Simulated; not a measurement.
# Two states of FeP

```
Fe P
1.0
     5.13969    2.56984    2.56984
     2.56984    5.13969    2.56984
     2.56984    2.56984    5.13969
Fe P
2 2
Direct
  0.00000 0.00000 0.00000
  0.50000 0.50000 0.50000
  0.25000 0.25000 0.25000
  0.75000 0.75000 0.75000
```

Single point with PBE. Cutoff 420 eV, PAW datasets, 6×6×6 Γ-centred k mesh, fermi-dirac filling (width 0.0127 eV).

State A: Fe1 down, Fe2 down (collinear spin). State B: Fe1 up, Fe2 down (collinear spin).

Task: Compare the two self-consistent states.

Result: State A is lower by 16.0 meV an atom at zero smearing.

| state | free energy (meV/atom) | largest moment in a small sphere (μB) | net moment (μB/cell) | gap on mesh (eV) | pressure (GPa) | largest force (eV/Å) |
| --- | --- | --- | --- | --- | --- | --- |
| A | 0.0 | 2.87 | 5.85 | metal | -17.2 | 0.00 |
| B | 16.1 | 2.96 | 0.00 | metal | -14.7 | 0.00 |

Origin: a known structure type with other elements, at an estimated volume, so it need not be a known compound. Caveats: the k mesh is coarse if the cell is a metal; atoms or cell far from equilibrium.

Run times: of two timed runs behind this (inputs of 4 atoms), the shorter needed 42 s of wall time and the longer 44 s, on one thread (processor not recorded). The program was a development build.
